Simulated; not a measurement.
# KNbO3: the cost of one run

Computed with an electronic-structure code (DFT PBEsol, all-electron LAPW, scalar-relativistic unless said, unless a step's input says otherwise).

3 further runs of the same task are left out: 2 that didn't finish, 1 set aside as unsound or not needed.

## (1) The starting structure

The structure is tetragonal, space group P4mm (No. 99). The conventional cell has a = 3.970 Å, b = 3.970 Å, c = 4.066 Å, α = 90.00°, β = 90.00°, γ = 90.00°. K (site symmetry 4mm) has 12 O at 2.77 to 2.91 Å as nearest neighbours. Nb (site symmetry 4mm) has 6 O at 1.86 to 2.21 Å as nearest neighbours. Around O (site symmetry 4mm) lie 2 Nb at 1.86 to 2.21 Å. O (site symmetry 2mm) has 2 Nb at 1.99 Å and 2 K at 2.77 Å as nearest neighbours.

Structure file:

```
K Nb O
1.0
     3.96959    0.00000    0.00000
     0.00000    3.96959    0.00000
     0.00000    0.00000    4.06630
K Nb O
1 1 3
Direct
  0.00000 0.00000 0.01599
  0.50000 0.50000 0.50114
  0.50000 0.50000 0.04375
  0.50000 0.00000 0.54056
  0.00000 0.50000 0.54056
```

Cartesian axes are those of the input's lattice vectors. The structure goes back to a database entry.

## (2) Reference run, LAPW

Contents of input.yaml:

```yaml
crystal:
  lattice:
    - [3.96958753014, 0.0, 0.0]
    - [0.0, 3.96958753014, 0.0]
    - [0.0, 0.0, 4.06630009248]
  atoms:
    - { symbol: K, position: [0.0, 0.0, 0.015993895254] }
    - { symbol: Nb, position: [0.5, 0.5, 0.501140772641] }
    - { symbol: O, position: [0.5, 0.5, 0.043751000062] }
    - { symbol: O, position: [0.5, 0.0, 0.540557166022] }
    - { symbol: O, position: [0.0, 0.5, 0.540557166022] }
kpoints:
  mp_grid: { grid: [4, 4, 4] }
scf:
  occupations: { method: fixed }
hamiltonian:
  xc: pbesol
  pseudopotentials: { kind: all_electron, lapw: { basis_error: 0.0005 } }
phonons:
  supercell: [1, 1, 1]
```

Command:

```sh
$ dft run input.yaml --threads 2 --pin off --max-ram 6144MiB --backend cpu --events-out ev --progress --plain --runs-dir out
```

What time and memory should one allow on 2 threads of Arm Neoverse V1, shared host?

About 6.5 min, with a peak of 0.66 GiB.
